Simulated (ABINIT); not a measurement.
Crystal: HfGe.

```
CELL_PARAMETERS angstrom
3.59577 0.00000 0.00000
0.00000 3.59577 0.00000
0.00000 0.00000 3.59577
ATOMIC_POSITIONS crystal
Hf 0.00000 0.00000 0.00000
Ge 0.50000 0.50000 0.50000
```

The cell was built by a generator and needn't be a form met in nature.

```yaml
Program: ABINIT 10.8.3 (patched build)
Task: single point
Functional: PBE
Potentials_or_basis: JTH PAW PBE v2.0
Cutoff: 599 eV
k_mesh: 7 × 7 × 7
Occupations: fermi-dirac, width 0.05 eV
Spin: no spin polarisation
```

On this cell: pressure -16.4 GPa; largest force zero by symmetry; band gap on the k mesh none (metal or under the smearing width).

The same run follows on a disturbed copy (atoms moved at random, drawn with an rms of 0.05 Å):

```
CELL_PARAMETERS angstrom
3.59577 0.00000 0.00000
0.00000 3.59577 0.00000
0.00000 0.00000 3.59577
ATOMIC_POSITIONS crystal
Hf 0.99665 0.00352 0.01424
Ge 0.49547 0.50426 0.49688
```

Q: What does the disturbed cell give?

A: The energy (extrapolated to zero smearing) moves by +0.6 meV/atom; pressure -16.3 GPa; largest force 0.042 eV/Å; band gap on the k mesh none (metal or under the smearing width).

Forces in eV/Å, atoms in the order of the input:
```
Hf  -0.001  0.000 -0.042
Ge   0.001  0.000  0.042
```

Stress tensor (GPa, compression positive):
```
-16.22   0.00   0.00
  0.00 -16.22   0.00
  0.00   0.00 -16.37
```

Caveats: so large a pressure means that the cell lies far from this level's equilibrium, or that cutoff or potentials fall short (some runs).

Run times: of two timed runs behind this (PBE single point; inputs of 2 atoms), the shorter took 19 s of wall time and the longer 2.2 min, on one thread of Arm Neoverse V1. Launch command: `abinit run.abi > log 2>&1`. The hosts were shared, so the times are rough.
